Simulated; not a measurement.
TaNO at a changed volume — field gradients at the nuclei

The cell is an entry of the Crystallography Open Database (COD), relaxed with PBE at fixed cell and then changed (volume scaled by 1.06, ions relaxed).

```yaml
crystal:
  lattice:
    - [5.08787, 0.00000, 0.00000]
    - [0.00000, 5.14904, 0.00000]
    - [-0.90245, 0.00000, 5.22462]
  atoms:
    - { symbol: Ta, position: [0.29249, 0.04859, 0.21832] }
    - { symbol: Ta, position: [0.70751, 0.54859, 0.28168] }
    - { symbol: Ta, position: [0.70751, 0.95141, 0.78168] }
    - { symbol: Ta, position: [0.29249, 0.45141, 0.71832] }
    - { symbol: N, position: [0.45066, 0.75634, 0.47331] }
    - { symbol: N, position: [0.54934, 0.25634, 0.02669] }
    - { symbol: N, position: [0.54934, 0.24366, 0.52669] }
    - { symbol: N, position: [0.45066, 0.74366, 0.97331] }
    - { symbol: O, position: [0.06102, 0.32268, 0.35154] }
    - { symbol: O, position: [0.93898, 0.82268, 0.14846] }
    - { symbol: O, position: [0.93898, 0.67732, 0.64846] }
    - { symbol: O, position: [0.06102, 0.17732, 0.85154] }
```

Atom numbers follow the list; atoms alike are taken as one site, whose name carries the number of the first.

Level of theory: DFT, PBE, plane waves and PAW, scalar-relativistic, 420 eV cutoff, Γ-centred 6×6×6 k-points, Fermi–Dirac smearing 0.02 eV.

Conventions: |V_zz| ≥ |V_yy| ≥ |V_xx|, η = (V_xx − V_yy)/V_zz, C_Q = eQV_zz/h. Directions are in the Cartesian axes of the cell vectors above, for the atom listed; none is given where the gradient is under 0.02 or η is above 0.95.

**Question.** Give the quadrupolar parameters of the distinct sites.

**Answer.** 

```json
{"site": "Ta", "first atom": "1", "first shell": "3 O at 2.04–2.20 Å, 4 N at 2.08–2.27 Å", "V_zz (10²¹ V/m²)": "13.12", "η": "0.85", "direction of V_zz (x, y, z)": "0.73 -0.31 -0.61"}
{"site": "N", "first atom": "5", "first shell": "4 Ta at 2.08–2.27 Å", "V_zz (10²¹ V/m²)": "1.36", "η": "0.16", "direction of V_zz (x, y, z)": "0.73 0.59 -0.35"}
{"site": "O", "first atom": "9", "first shell": "3 Ta at 2.04–2.20 Å", "V_zz (10²¹ V/m²)": "-3.30", "η": "0.92", "direction of V_zz (x, y, z)": "0.62 0.68 -0.39"}
```

Without spin–orbit coupling the gradients at and beside Ta can be off by some per cent, at some sites by more. With these PAW files V_zz is typically within 2 to 3 % of all-electron values, but misses above 10 % occur on Ta. At this changed cell the PBE pressure is -11 GPa.

Run time: the run behind this (12 atoms in its input) took 70 s of wall time on 4 threads of Arm Neoverse V1, with a peak memory of 0.91 GiB. The command was `dft run input.yaml --threads 4 --pin off --max-ram 8192MiB --backend cpu --events-out ev --progress --plain --runs-dir out`. The host was shared, so the time is rough. The program was a development build.
